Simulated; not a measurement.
# YbN (rocksalt): one cell, many starting occupations (series 2), part 2 of 2

Aim: start the open shells of YbN (rocksalt) from different occupation matrices at one fixed cell, and see in which states the SCF ends. Cell and atoms stay fixed. The start comes from a prototype table, not from a measured structure.

DFT PBE+U (U_eff = 4 eV on Yb f), plane waves, PAW, no spin–orbit coupling unless a run says so. Earlier steps stand in the parts before.

**4. Random orbitals: single harmonics, first filling**

Input file input.yaml:

```yaml
crystal:
  lattice:
    - [0.0, 2.39259873, 2.39259873]
    - [2.39259873, 0.0, 2.39259873]
    - [2.39259873, 2.39259873, 0.0]
  atoms:
    - { symbol: Yb, position: [0.5, 0.5, 0.5], spin: 1.0 }
    - { symbol: "N", position: [0.0, 0.0, 0.0] }
basis:
  ecutwfc: 420
  ecutrho_ratio: 4
kpoints:
  mp_grid: { grid: [7, 7, 7] }
hamiltonian:
  xc: pbe
  hubbard:
    sites:
      - { site: 0, l: f, u_eff: 4.0, starting_ns: [{ spin: up, occupation_matrix: s0up }, { spin: down, occupation_matrix: s0down }] }
    occupation_matrices:
      s0up:
        matrix:
          - [0.97, 0.0, 0.0, 0.0, 0.0, 0.0, 0.0]
          - [0.0, 0.97, 0.0, 0.0, 0.0, 0.0, 0.0]
          - [0.0, 0.0, 0.97, 0.0, 0.0, 0.0, 0.0]
          - [0.0, 0.0, 0.0, 0.97, 0.0, 0.0, 0.0]
          - [0.0, 0.0, 0.0, 0.0, 0.97, 0.0, 0.0]
          - [0.0, 0.0, 0.0, 0.0, 0.0, 0.97, 0.0]
          - [0.0, 0.0, 0.0, 0.0, 0.0, 0.0, 0.97]
      s0down:
        matrix:
          - [0.97, 0.0, 0.0, 0.0, 0.0, 0.0, 0.0]
          - [0.0, 0.97, 0.0, 0.0, 0.0, 0.0, 0.0]
          - [0.0, 0.0, 0.97, 0.0, 0.0, 0.0, 0.0]
          - [0.0, 0.0, 0.0, 0.97, 0.0, 0.0, 0.0]
          - [0.0, 0.0, 0.0, 0.0, 0.02, 0.0, 0.0]
          - [0.0, 0.0, 0.0, 0.0, 0.0, 0.97, 0.0]
          - [0.0, 0.0, 0.0, 0.0, 0.0, 0.0, 0.97]
    ns_hold: { iters: 12 }
scf:
  occupations: { method: gaussian, width: 0.05 }
  lower_state_search: "off"
  max_iter: 150
output:
  forces: true
  stress: true
  eigenvalues: true
  populations: true
  hubbard: { sites: [{ site: 0, l: f }] }
magnetization:
  spin_polarized: true
```

The typed matrices put 0.97 on the chosen orbitals and 0.02 on the others, and are held for 12 cycles.

Command:

```console
dft run input.yaml --threads 2 --pin off --max-ram 3072MiB --backend cpu --events-out ev --progress --plain --runs-dir out
```

Output, shortened:

```text
Warning: RAYON_NUM_THREADS=2 ignored (pool sized by the plan → 2); use --threads N
Yb: projections on atomic orbitals take those of the free atom [Kr 4d10] 4f14 5s2 5p6 5d0 6s2, of charge +0.00 (hamiltonian.pseudopotentials.projection_atoms); the dataset's partial waves leave at most 1.5e-4 of an orbital's norm unspanned inside its sphere
N: projections on atomic orbitals take those of the free atom [He] 2s2 2p3, of charge +0.00 (hamiltonian.pseudopotentials.projection_atoms); the dataset's partial waves leave at most 9.3e-9 of an orbital's norm unspanned inside its sphere
[...]
Pseudopotentials: kind: paw
Pseudopotential: Yb, paw, valence charge 24, recommended cutoff 420 eV (normal), Yb.paw
Pseudopotential: N, paw, valence charge 5, recommended cutoff 420 eV (normal), N.paw
Functional definition: PBE
[...]
Crystal: 2 atoms, lattice volume = 27.393 Å³
[...]
--- Löwdin populations: 2 sites ---
  site symbol       q [e]    m [muB]
     0     Yb     23.4086     0.9364
     1      N      5.5373     0.0257
  spilling = 0.001864 (of n_electrons = 29.000000)
--- Occupation matrices: 1 shell (run DFT+U table (all-electron-ortho-atomic); ε = 1.07e-4) ---
  Yb0 f_4F: site group Oh (m-3m)
  Yb0 f_4F up     Tr n = 6.9808  λ = 0.997 0.997 0.997 0.997 0.998 0.998 0.998  [3× z3 0.33 (T1u 1.00) T1u(1.00) | xyz 1.00 (A2u 1.00) A2u(1.00) | 3× z(x2-y2) 0.33 (T2u 1.00) T2u(1.00)]
  Yb0 f_4F dn     Tr n = 6.0473  λ = 0.065 0.996 0.996 0.996 0.998 0.998 0.998  [xyz 1.00 (A2u 1.00) A2u(1.00) | 3× z3 0.33 (T1u 1.00) T1u(1.00) | 3× z(x2-y2) 0.33 (T2u 1.00) T2u(1.00)]
  specified occupation → Yb0 f_4F up: matrix, ‖Δ‖_F = 0.0721, Tr Δ = -0.1908, displaced = 0.0954, d_λ = 0.0721; orbital distance = 0.0000
  specified occupation → Yb0 f_4F dn: matrix, ‖Δ‖_F = 0.0801, Tr Δ = -0.2073, displaced = 0.1036, d_λ = 0.0801; orbital distance = 0.0000
  Tr n, λ and their labels are of the run-group-symmetrised matrices; stabiliser: 48 of 96 elements of G0×{1,Θ} (closed), max defect 5.6e-15 at τ = 2.3e-5
```

Wall time 3.4 s (2 threads of AMD EPYC 7R43 (Zen 3), shared host); peak memory 0.35 GiB.

It ends with no gap, pressure 2.3 GPa, moments in spheres Yb 0.94 μB, largest force component 0.00 eV/Å, 48 symmetry operations imposed.

The shells' filling, with natural orbitals sorted by occupation:

```csv
shell,channel,electrons,over 0.8,0.2 to 0.8,under 0.2
Yb 4f (atom 1),up,6.98,7,0,0
Yb 4f (atom 1),down,6.05,6,0,1
```

**5. Random orbitals: fully mixed, one electron more**

Edit input.yaml of step 4 so:

```diff
@@ -6,3 +6,3 @@
   atoms:
-    - { symbol: Yb, position: [0.5, 0.5, 0.5], spin: 1.0 }
+    - { symbol: Yb, position: [0.5, 0.5, 0.5], spin: 0.3 }
     - { symbol: "N", position: [0.0, 0.0, 0.0] }
@@ -34,6 +34,6 @@
           - [0.0, 0.0, 0.0, 0.97, 0.0, 0.0, 0.0]
-          - [0.0, 0.0, 0.0, 0.0, 0.02, 0.0, 0.0]
+          - [0.0, 0.0, 0.0, 0.0, 0.97, 0.0, 0.0]
           - [0.0, 0.0, 0.0, 0.0, 0.0, 0.97, 0.0]
           - [0.0, 0.0, 0.0, 0.0, 0.0, 0.0, 0.97]
-    ns_hold: { iters: 12 }
+    ns_hold: until_converged
 scf:
```

At this filling each channel is wholly full or empty, so no choice of orbitals remains. The typed matrices put 0.97 on the chosen orbitals and 0.02 on the others, and are held until the SCF converges, then released.

Command:

```console
dft run input.yaml --threads 2 --pin off --max-ram 3072MiB --backend cpu --events-out ev --progress --plain --runs-dir out
```

Output, shortened:

```text
Warning: RAYON_NUM_THREADS=2 ignored (pool sized by the plan → 2); use --threads N
Yb: projections on atomic orbitals take those of the free atom [Kr 4d10] 4f14 5s2 5p6 5d0 6s2, of charge +0.00 (hamiltonian.pseudopotentials.projection_atoms); the dataset's partial waves leave at most 1.5e-4 of an orbital's norm unspanned inside its sphere
N: projections on atomic orbitals take those of the free atom [He] 2s2 2p3, of charge +0.00 (hamiltonian.pseudopotentials.projection_atoms); the dataset's partial waves leave at most 9.3e-9 of an orbital's norm unspanned inside its sphere
[...]
[... 4 set-up lines as earlier in the session ...]
[...]
Crystal: 2 atoms, lattice volume = 27.393 Å³
Basis set: ecut = 420 eV, 531 PW (Γ), exchange–correlation on 48×48×48 points (8 copies of the dense FFT grid, shifted against one another)
[...]
WARN: the starting moments were not kept: the SCF closed with an absolute magnetisation of 5.7e-7 μB, where they sum to 0.3 μB in size (1 site). That is at most 0.1 of that sum. Measured as dr2_m measures the in/out step, that magnetisation stands 1.9e-13 eV from none, at or under the [...]
Occupation matrices written to <dir>
--- Löwdin populations: 2 sites ---
  site symbol       q [e]    m [muB]
     0     Yb     23.6157    -0.0000
     1      N      5.3590     0.0000
  spilling = 0.000875 (of n_electrons = 29.000000)
--- Occupation matrices: 1 shell (run DFT+U table (all-electron-ortho-atomic); ε = 8.01e-5) ---
  Yb0 f_4F: site group Oh (m-3m)
  Yb0 f_4F up     Tr n = 6.7591  λ = 0.933 0.933 0.933 0.988 0.988 0.988 0.995  [3× z3 0.33 (T1u 1.00) T1u(1.00) | 3× z(x2-y2) 0.33 (T2u 1.00) T2u(1.00) | xyz 1.00 (A2u 1.00) A2u(1.00)]
  Yb0 f_4F dn     Tr n = 6.7591  λ = 0.933 0.933 0.933 0.988 0.988 0.988 0.995  [3× z3 0.33 (T1u 1.00) T1u(1.00) | 3× z(x2-y2) 0.33 (T2u 1.00) T2u(1.00) | xyz 1.00 (A2u 1.00) A2u(1.00)]
  specified occupation → Yb0 f_4F up: matrix, ‖Δ‖_F = 0.0750, Tr Δ = +0.0309, displaced = 0.0944, d_λ = 0.0750; orbital distance = 0.0000
  specified occupation → Yb0 f_4F dn: matrix, ‖Δ‖_F = 0.0750, Tr Δ = +0.0309, displaced = 0.0944, d_λ = 0.0750; orbital distance = 0.0000
  Tr n, λ and their labels are of the run-group-symmetrised matrices; stabiliser: 96 of 96 elements of G0×{1,Θ} (closed), max defect 1.7e-7 at τ = 1.7e-5
```

Wall time 3.9 s (2 threads of AMD EPYC 7R43 (Zen 3), shared host); peak memory 0.36 GiB.

End state: no gap, pressure 5.1 GPa, no moment over 0.05 μB in any sphere, largest force component 0.00 eV/Å, 48 symmetry operations imposed. It flags that the state may be a saddle point.

The shells' filling, with natural orbitals sorted by occupation:

```csv
shell,channel,electrons,over 0.8,0.2 to 0.8,under 0.2
Yb 4f (atom 1),up,6.76,7,0,0
Yb 4f (atom 1),down,6.76,7,0,0
```

**6. Random orbitals: drawn by pairs, first filling**

Edit input.yaml of step 5 so:

```diff
@@ -6,3 +6,3 @@
   atoms:
-    - { symbol: Yb, position: [0.5, 0.5, 0.5], spin: 0.3 }
+    - { symbol: Yb, position: [0.5, 0.5, 0.5], spin: 1.0 }
     - { symbol: "N", position: [0.0, 0.0, 0.0] }
@@ -30,3 +30,3 @@
         matrix:
-          - [0.97, 0.0, 0.0, 0.0, 0.0, 0.0, 0.0]
+          - [0.495, 0.0, 0.0, 0.0, 0.0, 0.0, 0.475]
           - [0.0, 0.97, 0.0, 0.0, 0.0, 0.0, 0.0]
@@ -36,4 +36,4 @@
           - [0.0, 0.0, 0.0, 0.0, 0.0, 0.97, 0.0]
-          - [0.0, 0.0, 0.0, 0.0, 0.0, 0.0, 0.97]
-    ns_hold: until_converged
+          - [0.475, 0.0, 0.0, 0.0, 0.0, 0.0, 0.495]
+    ns_hold: { iters: 12 }
 scf:
```

The typed matrices put 0.97 on the chosen orbitals and 0.02 on the others, and are held for 12 cycles.

Command:

```console
dft run input.yaml --threads 2 --pin off --max-ram 3072MiB --backend cpu --events-out ev --progress --plain --runs-dir out
```

Output, shortened:

```text
Warning: crystal.symmetry: narrowed to the stabiliser of the occupation matrices — unitary ops 48 → 4; lowered by the specified shell (site 0, l: f); largest admitted image defect 4.4e-16, smallest excluded 2.3e-1 — at a splitting's scale: the group the occupation matrices' own texture admits
Warning: RAYON_NUM_THREADS=2 ignored (pool sized by the plan → 2); use --threads N
Yb: projections on atomic orbitals take those of the free atom [Kr 4d10] 4f14 5s2 5p6 5d0 6s2, of charge +0.00 (hamiltonian.pseudopotentials.projection_atoms); the dataset's partial waves leave at most 1.5e-4 of an orbital's norm unspanned inside its sphere
N: projections on atomic orbitals take those of the free atom [He] 2s2 2p3, of charge +0.00 (hamiltonian.pseudopotentials.projection_atoms); the dataset's partial waves leave at most 9.3e-9 of an orbital's norm unspanned inside its sphere
[...]
[... 2 set-up lines as earlier in the session ...]
[...]
  k-point 0 ↑: bands = ["-36.1991", "-7.7811", "-7.7383", "-7.6970", "2.4424", "10.1989", "11.2676", "11.2994", "11.4626", "11.5299", "11.5685", "11.6502", "16.1860", "16.3208", "16.3274", "19.5755", "19.6315", "19.6784", "19.7948"]
[...]
Occupation matrices written to <dir>
--- Löwdin populations: 2 sites ---
  site symbol       q [e]    m [muB]
     0     Yb     23.4226     0.9079
     1      N      5.5255     0.0687
  spilling = 0.001788 (of n_electrons = 29.000000)
--- Occupation matrices: 1 shell (run DFT+U table (all-electron-ortho-atomic); ε = 5.12e-3) ---
  Yb0 f_4F: site group Oh (m-3m)
  Yb0 f_4F up     Tr n = 6.9819  λ = 0.997 0.997 0.997 0.998 0.998 0.998 0.998  [7× z3 0.14 (T1u 0.43) T1u(0.43)]
  Yb0 f_4F dn     Tr n = 6.0860  λ = 0.101 0.996 0.997 0.998 0.998 0.998 0.998  [z3 0.47 (T1u 0.94) T1u(0.94) | 6× xz2 0.17 (T2u 0.49) T2u(0.49)]
  specified occupation → Yb0 f_4F up: matrix, ‖Δ‖_F = 0.0725, Tr Δ = -0.1919, displaced = 0.0959, d_λ = 0.0725; orbital distance = 0.0000
  specified occupation → Yb0 f_4F dn: matrix, ‖Δ‖_F = 0.4497, Tr Δ = -0.2460, displaced = 0.3786, d_λ = 0.1056; orbital distance = 0.4737
  Tr n, λ and their labels are of the run-group-symmetrised matrices; stabiliser: 4 of 96 elements of G0×{1,Θ} (closed), max defect 1.1e-15 at τ = 1.1e-3
```

It took 17 s on 2 threads of AMD EPYC 7R43 (Zen 3), shared host; peak memory 0.46 GiB.

Result: no gap, pressure 1.7 GPa, moments in spheres Yb 0.92 μB, largest force component 0.00 eV/Å, 4 symmetry operations imposed.

How the shells are filled (orbitals counted by the eigenvalues of the occupation matrices):

```csv
shell,channel,electrons,over 0.8,0.2 to 0.8,under 0.2
Yb 4f (atom 1),up,6.98,7,0,0
Yb 4f (atom 1),down,6.09,6,0,1
```

**7. Results**

What follows sums up all 2 parts.

Energies count from the lowest free state and have the smearing extrapolated to zero.

| start | energy (meV/atom) | gap (eV) | pressure (GPa) | largest moment (μB) | SCF cycles | time |
| --- | --- | --- | --- | --- | --- | --- |
| from atoms, default search (earlier series) | 0.0 | metal | 1.7 | 0.92 | 21 | 14 s |
| random orbitals: fully mixed, first filling | 0.0 | metal | 1.7 | 0.92 | 65 | 2.6 min |
| random orbitals: drawn by pairs, first filling | 1.3 | metal | 1.7 | 0.92 | 45 | 17 s |
| random orbitals: single harmonics, second filling | 46.9 | metal | 2.0 | 0.94 | 41 | 10 s |
| random orbitals: single harmonics, first filling | 73.4 | metal | 2.3 | 0.94 | 25 | 3.4 s |
| random orbitals: fully mixed, one electron more | 188.2 | metal | 5.1 | 0.00 | 32 | 3.9 s |

The 6 free runs end at 5 energies more than 1 meV/atom apart (states closer than that can still differ), spread over 188 meV/atom; the lowest came from «from atoms, default search (earlier series)» and 1 more start. The run with the program's default settings reaches the lowest one found. The lowest state found need not be the ground state, and the geometry wasn't relaxed for any of them. Spin–orbit coupling is left out.
